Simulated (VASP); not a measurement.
# TaS2 in VASP: single point with PBEsol+D4

Aim: the single point of TaS2 with PBEsol+D4.

Everything below comes from runs of VASP 6.6.1. Logs are shortened: lines on timing, memory, paths and dates and some standing lists are left out, and cuts for length are marked.

### Step 1. Starting point

The cell holds a slab with vacuum, 3 atoms: a = 3.236 Å, b = 3.236 Å, c = 24.520 Å, α = 90.00°, β = 90.00°, γ = 120.00°.

The cell was built by a generator and needn't be a form met in nature.

### Step 2. Single point, PBEsol+D4

Input file INCAR:

```
  PREC = Accurate
  ENCUT = 520
  EDIFF = 1E-6
  ISMEAR = 0
  SIGMA = 0.04
  LREAL = False
  LASPH = True
  NELM = 100
  ALGO = Fast
  ISIF = 2
  LWAVE = False
  LCHARG = False
  LDIPOL = True
  IDIPOL = 3
  DIPOL = 0.5 0.5 0.380
  GGA = PS
  IVDW = 13
  NBANDS = 18
```

Input file KPOINTS:

```
regular mesh
0
Gamma
  12 12 1
```

Input file POSCAR:

```
TaS2
1.0
    3.2356011325      0.0000000000      0.0000000000
   -1.6178005663      2.8021127773      0.0000000000
    0.0000000000      0.0000000000     24.5200000000
S Ta
2 1
Direct
    0.6666666667      0.3333333333      0.3157666607
    0.6666666667      0.3333333333      0.4443318284
    0.3333333333      0.6666666667      0.3803559441
```

Potentials or basis: VASP PAW PBE potentials, release 64 (S, Ta_pv).

Launch:

```sh
cat potpaw_PBE.64/S/POTCAR potpaw_PBE.64/Ta_pv/POTCAR > POTCAR
mpirun -np 1 vasp_std > vasp.out
```

OUTCAR:

```text
PREC = Accurate
   ENCUT = 520
   EDIFF = 1E-6
   ISMEAR = 0
   LREAL = False
   LASPH = True
   NELM = 100
   ISIF = 2
   GGA = PS
   IVDW = 13

 ion  position               nearest neighbor table
   1  0.667  0.333  0.316-   3 2.45   3 2.45   3 2.45
   2  0.667  0.333  0.444-   3 2.44   3 2.44   3 2.44
   3  0.333  0.667  0.380-   2 2.44   2 2.44   2 2.44   1 2.45   1 2.45   1 2.45

  LATTYP: Found a hexagonal cell.
 ALAT       =     3.2356011325
 C/A-ratio  =     7.5781899548

  Lattice vectors:

 A1 = (   3.2356011325,   0.0000000000,   0.0000000000)
 A2 = (  -1.6178005663,   2.8021127773,   0.0000000000)
 A3 = (   0.0000000000,   0.0000000000,  24.5200000000)

Analysis of symmetry for initial positions (statically):
=====================================================================
 Subroutine PRICEL returns:
 Original cell was already a primitive cell.

 Routine SETGRP: Setting up the symmetry group for a
 hexagonal supercell.

 Subroutine GETGRP returns: Found  6 space group operations
 (whereof  6 operations were pure point group operations)
 out of a pool of 24 trial point group operations.

The static configuration has the point symmetry C_3v.

Analysis of symmetry for dynamics (positions and initial velocities):
=====================================================================
 Subroutine PRICEL returns:
 Original cell was already a primitive cell.

 Routine SETGRP: Setting up the symmetry group for a
 hexagonal supercell.

 Subroutine GETGRP returns: Found  6 space group operations
 (whereof  6 operations were pure point group operations)
 out of a pool of 24 trial point group operations.

The dynamic configuration has the point symmetry C_3v.

 Subroutine INISYM returns: Found  6 space group operations
 (whereof  6 operations are pure point group operations),
 and found     1 'primitive' translations

----------------------------------------------------------------------------------------

                                     Primitive cell

  volume of cell :     222.3111

  direct lattice vectors                    reciprocal lattice vectors
     3.235601132  0.000000000  0.000000000     0.309061581  0.178436787  0.000000000
    -1.617800566  2.802112777  0.000000000     0.000000000  0.356873573  0.000000000
     0.000000000  0.000000000 24.520000000     0.000000000  0.000000000  0.040783034

  length of vectors
     3.235601132  3.235601133 24.520000000     0.356873573  0.356873573  0.040783034

  position of ions in fractional coordinates (direct lattice)
     0.666666667  0.333333333  0.315766661
     0.666666667  0.333333333  0.444331828
     0.333333333  0.666666667  0.380355944

  ion indices of the primitive-cell ions
   primitive index   ion index
                 1           1
                 2           2
                 3           3

----------------------------------------------------------------------------------------

 KPOINTS: regular mesh

Automatic generation of k-mesh.
 Grid dimensions read from file:
 generate k-points for:   12   12    1

 Generating k-lattice:

  Cartesian coordinates                     Fractional coordinates (reciprocal lattice)
     0.025755132  0.014869732  0.000000000     0.083333333 -0.000000000  0.000000000
     0.000000000  0.029739464  0.000000000     0.000000000  0.083333333  0.000000000
     0.000000000  0.000000000  0.040783034     0.000000000  0.000000000  1.000000000

  Length of vectors
     0.029739464  0.029739464  0.040783034

  Shift w.r.t. Gamma in fractional coordinates (k-lattice)
     0.000000000  0.000000000  0.000000000

 Subroutine IBZKPT returns following result:
 ===========================================

 Found     19 irreducible k-points:

 Following reciprocal coordinates:
            Coordinates               Weight
  0.000000  0.000000  0.000000      1.000000
  0.083333 -0.000000  0.000000      6.000000
  0.166667 -0.000000  0.000000      6.000000
  0.250000 -0.000000  0.000000      6.000000
  0.333333  0.000000  0.000000      6.000000
  0.416667 -0.000000  0.000000      6.000000
[... 11 lines left out ...]
  0.333333  0.250000  0.000000     12.000000
  0.333333  0.333333  0.000000      2.000000
   k-points           NKPTS =     19   k-points in BZ     NKDIM =     19   number of bands    NBANDS=     18
   number of dos      NEDOS =    301   number of ions     NIONS =      3
   total plane-waves  NPLWV = 110592
   dimension x,y,z NGX =    24 NGY =   24 NGZ =  192
   dimension x,y,z NGXF=    48 NGYF=   48 NGZF=  384
   ions per type =               2   1
   NGX,Y,Z   is equivalent  to a cutoff of  12.33, 12.33, 13.02 a.u.
   NGXF,Y,Z  is equivalent  to a cutoff of  24.66, 24.66, 26.04 a.u.
 SYSTEM =  unknown system
   PREC   = accura    normal or accurate (medium, high low for compatibility)
   ISTART =      0    job   : 0-new  1-cont  2-samecut
   ICHARG =      2    charge: 1-file 2-atom 10-const
   ISPIN  =      1    spin polarized calculation?
   LNONCOLLINEAR =      F non collinear calculations
   LSORBIT =      F    spin-orbit coupling
   LASPH  =      T    aspherical Exc in radial PAW
   ENCUT  =  520.0 eV  38.22 Ry    6.18 a.u.   6.02  6.02 45.59*2*pi/ulx,y,z
   NELM   =    100;   NELMIN=  2; NELMDL= -5     # of ELM steps
   EDIFF  = 0.1E-05   stopping-criterion for ELM
   LREAL  =      F    real-space projection
   EDIFFG = 0.1E-04   stopping-criterion for IOM
   NSW    =      0    number of steps for IOM
   IBRION =     -1    ionic relax: 0-MD 1-quasi-New 2-CG
   NFREE  =      0    steps in history (QN), initial steepest desc. (CG)
   ISIF   =      2    stress and relaxation
   ISYM   =      2    0-nonsym 1-usesym 2-fastsym
   POTIM  = 0.5000    time-step for ionic-motion
   TEBEG  =    0.0;   TEEND  =   0.0 temperature during run
   PSTRESS=    0.0 pullay stress
   NELECT =      23.0000    total number of electrons
   NUPDOWN=      -1.0000    fix difference up-down
   EMIN   =  10.00;   EMAX   =-10.00  energy-range for DOS
   EFERMI =   0.00;   METHOD = LEGACY
   ISMEAR =     0;   SIGMA  =   0.04  broadening in eV -4-tet -1-fermi 0-gaus
   EFERMI_NEDOS =   21; number of points for ismear=-14 and -15
   IALGO  =     68    algorithm
   IMIX   =      4    mixing-type and parameters
     AMIX     =   0.40;   BMIX     =  1.00
     AMIX_MAG =   1.60;   BMIX_MAG =  1.00
  volume/ion in A,a.u.               =      74.10       500.08
  Fermi-wavevector in a.u.,A,eV,Ry     =   0.768535  1.452321  8.036231  0.590646
  Thomas-Fermi vector in A             =   1.869329
   LORBIT       =      0    0 simple, 1 ext, 2 COOP (PROOUT), +10 PAW based schemes
   GGA     = PS    functional components
   LHFCALC =     F    Hartree Fock is set to
   AEXX    =    0.0000 exact exchange contribution
   IVDW    =    13    specifies the selected vdW correction
   LEPSILON=     F    determine dielectric tensor
   LRPA    =     F    only Hartree local field effects (RPA)
 non-spin polarized calculation
 RMM-DIIS sequential band-by-band and
 Gauss-broadening in eV      SIGMA  =   0.04
  energy-cutoff  :      520.00
  volume of cell :      222.31
 maximum number of plane-waves:      6043
   NGX = 13   NGY = 13   NGZ = 91

 dipolmoment           0.000000      0.000000      0.000122 electrons x Angstroem

 number of electron      23.0000006 magnetization

 dipolmoment           0.000000      0.000000     -0.001810 electrons x Angstroem

 Free energy of the ion-electron system (eV)
  ---------------------------------------------------
  ext. energy  EPLUGINS =         0.00000000
  ---------------------------------------------------
  free energy    TOTEN  =       -24.55997179 eV

  energy without entropy =      -24.55799991  energy(sigma->0) =      -24.55898585

 E-fermi :  -3.2223     XC(G=0):  -3.0925

 val. band max:       -3.2467088397   @ k =   0.2500  -0.0000   0.0000
 cond. band min:      -3.0878573112   @ k =   0.3333   0.1667   0.0000
 fundamental gap:      0.1588515285
 Fermi energy:        -3.2223421841

 k-point     1 :       0.0000    0.0000    0.0000
  band No.  band energies     occupation
      1     -37.4550      2.00000
      2     -37.2666      2.00000
      3     -37.2666      2.00000
      4     -17.4043      2.00000
      5     -15.7774      2.00000
      6      -9.0273      2.00000
[... 10 lines left out ...]
     17       1.9065      0.00000
     18       2.5185      0.00000

 k-point     2 :       0.0833   -0.0000    0.0000
  band No.  band energies     occupation
      1     -37.4496      2.00000
      2     -37.2952      2.00000
      3     -37.2730      2.00000
      4     -17.2922      2.00000
      5     -15.7420      2.00000
      6      -8.8922      2.00000
[... 10 lines left out ...]
     17       2.3230      0.00000
     18       2.6347      0.00000

 k-point     3 :       0.1667   -0.0000    0.0000
  band No.  band energies     occupation
      1     -37.4347      2.00000
      2     -37.3725      2.00000
      3     -37.2906      2.00000
      4     -16.9747      2.00000
      5     -15.6417      2.00000
      6      -8.5267      2.00000
[... 10 lines left out ...]
     17       2.8975      0.00000
     18       3.0114      0.00000

 k-point     4 :       0.2500   -0.0000    0.0000
  band No.  band energies     occupation
      1     -37.4764      2.00000
      2     -37.4142      2.00000
      3     -37.3146      2.00000
      4     -16.5077      2.00000
      5     -15.4950      2.00000
      6      -8.1448      2.00000
[... 10 lines left out ...]
     17       3.4582      0.00000
     18       3.6114      0.00000

 k-point     5 :       0.3333    0.0000    0.0000
  band No.  band energies     occupation
      1     -37.5782      2.00000
      2     -37.3936      2.00000
      3     -37.3384      2.00000
      4     -15.9869      2.00000
      5     -15.3346      2.00000
      6      -8.4353      2.00000
[... 10 lines left out ...]
     17       3.7654      0.00000
     18       4.2789      0.00000

 k-point     6 :       0.4167   -0.0000    0.0000
  band No.  band energies     occupation
      1     -37.6515      2.00000
      2     -37.3786      2.00000
      3     -37.3558      2.00000
      4     -15.5552      2.00000
      5     -15.2059      2.00000
      6      -8.9362      2.00000
[... 10 lines left out ...]
     17       3.0761      0.00000
     18       4.6887      0.00000

 k-point     7 :       0.5000   -0.0000    0.0000
  band No.  band energies     occupation
      1     -37.6781      2.00000
      2     -37.3730      2.00000
      3     -37.3621      2.00000
      4     -15.3829      2.00000
      5     -15.1553      2.00000
      6      -9.1387      2.00000
[... 10 lines left out ...]
     17       2.4690      0.00000
     18       4.8743      0.00000

 k-point     8 :       0.0833    0.0833    0.0000
  band No.  band energies     occupation
      1     -37.4394      2.00000
      2     -37.3467      2.00000
      3     -37.2865      2.00000
      4     -17.0773      2.00000
      5     -15.6741      2.00000
      6      -8.6387      2.00000
[... 10 lines left out ...]
     17       2.7677      0.00000
     18       2.8850      0.00000
[... 124 lines left out ...]
     17       4.4044      0.00000
     18       4.7379      0.00000

 k-point    15 :       0.3333    0.1667    0.0000
  band No.  band energies     occupation
      1     -37.6270      2.00000
      2     -37.4158      2.00000
      3     -37.3731      2.00000
      4     -15.3999      2.00000
      5     -15.1375      2.00000
      6      -8.6054      2.00000
[... 10 lines left out ...]
     17       3.5944      0.00000
     18       5.2593      0.00000

 k-point    16 :       0.4167    0.1667    0.0000
  band No.  band energies     occupation
      1     -37.6446      2.00000
      2     -37.4269      2.00000
      3     -37.3683      2.00000
      4     -15.2494      2.00000
      5     -15.0876      2.00000
      6      -8.7341      2.00000
[... 10 lines left out ...]
     17       3.0326      0.00000
     18       5.7469      0.00000

 k-point    17 :       0.2500    0.2500    0.0000
  band No.  band energies     occupation
      1     -37.6028      2.00000
      2     -37.4409      2.00000
      3     -37.3731      2.00000
      4     -15.4056      2.00000
      5     -15.1314      2.00000
      6      -8.3521      2.00000
[... 10 lines left out ...]
     17       4.1616      0.00000
     18       5.1497      0.00000

 k-point    18 :       0.3333    0.2500    0.0000
  band No.  band energies     occupation
      1     -37.6076      2.00000
      2     -37.4820      2.00000
      3     -37.3655      2.00000
      4     -15.1728      2.00000
      5     -15.0455      2.00000
      6      -8.3209      2.00000
[... 10 lines left out ...]
     17       3.6971      0.00000
     18       4.9933      0.00000

 k-point    19 :       0.3333    0.3333    0.0000
  band No.  band energies     occupation
      1     -37.5764      2.00000
      2     -37.5305      2.00000
      3     -37.3628      2.00000
      4     -15.0910      2.00000
      5     -15.0060      2.00000
      6      -8.3737      2.00000
[... 10 lines left out ...]
     17       3.9661      0.00000
     18       4.4122      0.00000

------------------------ aborting loop because EDIFF is reached ----------------------------------------

 vacuum level on the upper side and lower side of the slab       (xc-potential included)        -0.025         0.011

  DFT-D4 for vdW energy calculation

  Edisp (eV):   -0.38042

  FORCE on cell =-STRESS in cart. coord.  units (eV):
  Direction    XX          YY          ZZ          XY          YZ          ZX
  --------------------------------------------------------------------------------------
  -------------------------------------------------------------------------------------
  Total       1.56345     1.56345     0.00219    -0.00000     0.00000     0.00000
  in kB      11.26765    11.26765     0.01575    -0.00000     0.00000     0.00000
  external pressure =        7.52 kB  Pullay stress =        0.00 kB

 VOLUME and BASIS-vectors are now :
 -----------------------------------------------------------------------------
  energy-cutoff  :      520.00
  volume of cell :      222.31
      direct lattice vectors                 reciprocal lattice vectors
     3.235601132  0.000000000  0.000000000     0.309061581  0.178436787  0.000000000
    -1.617800566  2.802112777  0.000000000     0.000000000  0.356873573  0.000000000
     0.000000000  0.000000000 24.520000000     0.000000000  0.000000000  0.040783034

 POSITION                                       TOTAL-FORCE (eV/Angst)
 -----------------------------------------------------------------------------------
      1.61780      0.93404      7.74260         0.000000      0.000000      0.089233
      1.61780      0.93404     10.89502        -0.000000      0.000000      0.103219
     -0.00000      1.86808      9.32633         0.000000     -0.000000     -0.192452
 -----------------------------------------------------------------------------------
    total drift:                               -0.000000      0.000000     -0.000042

  FREE ENERGIE OF THE ION-ELECTRON SYSTEM (eV)
  ---------------------------------------------------
  free  energy   TOTEN  =       -24.9403925385 eV

  energy  without entropy=      -24.9384206624  energy(sigma->0) =      -24.93940660

 vacuum level on the upper side and lower side of the slab         2.681         2.720
```

It took 1.9 min on 1 thread of Intel Xeon Platinum 8375C at 2.90GHz (Ice Lake), shared host; peak memory 0.35 GiB.

What came out:

```yaml
Free_energy: -24.9404 eV
Largest_force: 0.192 eV/Å
Band_gap_on_the_k_mesh: none (metal or under the smearing width)
Dispersion_energy_per_atom: -0.127 eV
```

Forces in eV/Å, atoms in the order of the input:
```
S    0.000  0.000  0.089
S    0.000  0.000  0.103
Ta   0.000  0.000 -0.192
```

Caveat: the PAW data sets were made with another functional, which shifts forces and pressure a little.
